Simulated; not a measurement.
Method: DFT PBE, scalar-relativistic, plane waves, PAW. All cells share a 420 eV cutoff and Γ-centred k meshes spaced at most about 0.3 Å⁻¹ (about 0.25 or finer for metals, 2π included). No spin polarisation.

Each guess is relaxed in cell and atoms at zero pressure, on a coarse mesh first where it starts far from rest and then on a converged one. The steps can't lower the symmetry of the start, but it can rise. Energies are static (0 K, no zero-point motion).

Two unrelaxed guesses for Ge4P:

A.

```cif
data_structure
_symmetry_space_group_name_H-M 'F-43m'
_symmetry_Int_Tables_number 216
_cell_length_a 7.2263
_cell_length_b 7.2263
_cell_length_c 7.2263
_cell_angle_alpha 90.000
_cell_angle_beta 90.000
_cell_angle_gamma 90.000
_cell_volume 377.36
loop_
_atom_site_label
_atom_site_type_symbol
_atom_site_symmetry_multiplicity
_atom_site_Wyckoff_symbol
_atom_site_fract_x
_atom_site_fract_y
_atom_site_fract_z
_atom_site_occupancy
Ge1 Ge 16 e 0.38045 0.11955 0.38045 1
P1 P 4 d 0.25000 0.25000 0.75000 1
```

B.

```cif
data_structure
_symmetry_space_group_name_H-M 'F-43m'
_symmetry_Int_Tables_number 216
_cell_length_a 8.0324
_cell_length_b 8.0324
_cell_length_c 8.0324
_cell_angle_alpha 90.000
_cell_angle_beta 90.000
_cell_angle_gamma 90.000
_cell_volume 518.24
loop_
_atom_site_label
_atom_site_type_symbol
_atom_site_symmetry_multiplicity
_atom_site_Wyckoff_symbol
_atom_site_fract_x
_atom_site_fract_y
_atom_site_fract_z
_atom_site_occupancy
Ge1 Ge 16 e 0.12000 0.12000 0.12000 1
P1 P 4 a 0.00000 0.00000 0.00000 1
```

Question: Do they relax into the same structure? If not, which is lower?

Answer: No. A ends lower, by 219 meV/atom. A: F-43m at 18.9 Å³/atom → F-43m at 22.8 Å³/atom; B: F-43m at 25.9 Å³/atom → F-43m at 38.9 Å³/atom. Counting Ge atoms around P (those within 1.25 times the shortest such distance or 1.15 times the sum of covalent radii; the shortest distance is added where it is long for a bond), the end of A has P 12 from 3.2 Å and the end of B has P 4. End of A. Conventional cell: a = 7.696 Å. Around Ge lie 6 Ge at 2.72–2.73 Å and 3 P at 3.19 Å; P is surrounded by 12 Ge at 3.19 Å (long contacts). End of B. Conventional cell: a = 9.200 Å. Ge has 1 P at 2.36 Å and 3 Ge at 2.65 Å; P has 4 Ge at 2.36 Å.

Ends held by symmetry can be saddle points. Neither end is the lowest form computed: that has space group R-3m (No. 166) and lies 0.49 eV/atom below the better end. Even the lowest of the cells shown lies +0.66 eV/atom against the elements. Some structure types and database cells were kept out of the candidates from the start, so a known form may be missing.
